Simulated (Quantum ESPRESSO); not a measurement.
The system is TaTe.

```
CELL_PARAMETERS angstrom
3.61695 0.00000 0.00000
0.00000 3.61695 0.00000
0.00000 0.00000 3.61695
ATOMIC_POSITIONS crystal
Ta 0.00000 0.00000 0.00000
Te 0.50000 0.50000 0.50000
```

The cell was built by a generator and needn't be a form met in nature.

```yaml
Program: Quantum ESPRESSO 7.5
Task: phonons
Functional: PBEsol
Potentials_or_basis: PseudoDojo 0.4.1 SR PBEsol standard
Cutoff: 1088 eV
Density_cutoff: 4354 eV
k_mesh: 6 × 6 × 6, shifted
Occupations: fermi-dirac, width 0.05 eV
Spin: no spin polarisation
Target_pressure: -3 GPa
Mixing_beta: 0.5
Most_SCF_iterations: 120
SCF_threshold: 4e-10 Ry
```

The cell and the atoms were relaxed first at -3 GPa, to 19.78 Å³/atom (a = 3.407 Å, b = 3.407 Å, c = 3.407 Å, α = 90.00°, β = 90.00°, γ = 90.00°), and the response was taken there.

**Question.** Which optical modes does the crystal have at the zone centre, and which show in infrared and Raman spectra?

**Answer.** The optical modes are T1u. Infrared active: T1u. None is Raman active.

Optical modes at Γ, degenerate ones joined:
```csv
cm⁻¹,components,symmetry,active in
120,3,T1u,IR
```

Caveat: the mesh is thin for the phonons of a metal; the volume moved by over 15 % at a fixed basis, so the end points are rough; the cell is more than 3 GPa from zero pressure, which shifts response properties.

Time and hardware: the PBEsol phonon run behind this took 9.4 min (wall time) on one thread of AMD EPYC (Zen 3). The host was shared with other jobs.
